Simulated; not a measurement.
**Relaxing an invented SiGe7 structure**

Theory: DFT PBE, scalar-relativistic, plane waves, PAW. Cutoff 420 eV, Gaussian smearing, Γ-centred meshes. Cell and atoms relax first on a coarse mesh, the cell is then made exact in the group found at 0.06 to 0.08 Å, and last on a converged mesh; the steps can't lower the symmetry of their start. No spin polarisation.

This trial cell of SiGe7 was written down by chemical analogy (P6_3mc, No. 186). Its size is a guess.

```cif
data_structure
_symmetry_space_group_name_H-M 'P6_3mc'
_symmetry_Int_Tables_number 186
_cell_length_a 7.9600
_cell_length_b 7.9600
_cell_length_c 6.5700
_cell_angle_alpha 90.000
_cell_angle_beta 90.000
_cell_angle_gamma 120.000
_cell_volume 360.51
loop_
_atom_site_label
_atom_site_type_symbol
_atom_site_symmetry_multiplicity
_atom_site_Wyckoff_symbol
_atom_site_fract_x
_atom_site_fract_y
_atom_site_fract_z
_atom_site_occupancy
Si1 Si 2 b 0.33333 0.66667 0.50000 1
Ge1 Ge 6 c 0.66667 0.83333 0.37500 1
Ge2 Ge 2 b 0.66667 0.33333 0.37500 1
Ge3 Ge 6 c 0.83333 0.66667 0.50000 1
```

The zero of energy is the elements' standard structures at the same level; no fitted shifts are applied.

**Question.** Where does the relaxation end?

**Answer.** The symmetry stays P6_3mc (No. 186). The volume per atom grows by 3.6 %, from 22.5 to 23.3 Å³. The shortest distance goes from 2.44 Å (Si–Ge and Ge–Ge) to 2.43 Å (Si–Ge). Conventional cell: a = 8.054 Å, c = 6.646 Å. Si has 4 Ge at 2.43–2.44 Å; around Ge on a site of symmetry m lie 1 Si at 2.43 Å and 3 Ge at 2.49–2.50 Å; Ge on a site of symmetry 3m is surrounded by 1 Si at 2.44 Å and 3 Ge at 2.48 Å; Ge on a second site of symmetry m has 4 Ge at 2.48–2.50 Å.

```cif
data_structure
_symmetry_space_group_name_H-M 'P6_3mc'
_symmetry_Int_Tables_number 186
_cell_length_a 8.0542
_cell_length_b 8.0542
_cell_length_c 6.6457
_cell_angle_alpha 90.000
_cell_angle_beta 90.000
_cell_angle_gamma 120.000
_cell_volume 373.35
loop_
_atom_site_label
_atom_site_type_symbol
_atom_site_symmetry_multiplicity
_atom_site_Wyckoff_symbol
_atom_site_fract_x
_atom_site_fract_y
_atom_site_fract_z
_atom_site_occupancy
Si1 Si 2 b 0.33333 0.66667 0.49998 1
Ge1 Ge 6 c 0.66167 0.83084 0.37698 1
Ge2 Ge 2 b 0.66667 0.33333 0.36759 1
Ge3 Ge 6 c 0.83260 0.66521 0.50050 1
```

**Question.** How does it come out in energy, and is it a metal?

**Answer.** The formation energy is +0.02 eV/atom and the gap on the 6×6×6 mesh of the 16-atom cell is 0 eV (the bands meet within 0.015 eV).

The formation energy is too near zero to say whether this cell lies below the elements.

The last run used Gaussian smearing of 0.10 eV. The zero gap may come from the functional, which often closes small gaps. A structure relaxed within its symmetry needn't be a true minimum. Another cell of the same search, in P-4m2, lies 15 meV/atom lower, so this cell isn't the stable form at this level.

Cost: 3 of the runs behind this (PBE cell relaxation; inputs of 8 to 16 atoms) needed 80 s to 8 min of wall time each, on one thread of Intel Xeon Platinum 8259CL (Skylake/Cascade Lake). Launch command: `dft run input.yaml --threads 1 --pin off --max-ram 2560MiB --backend cpu --events-out ev --progress --plain --runs-dir out`. The hosts were shared with other jobs. The program was a development build.
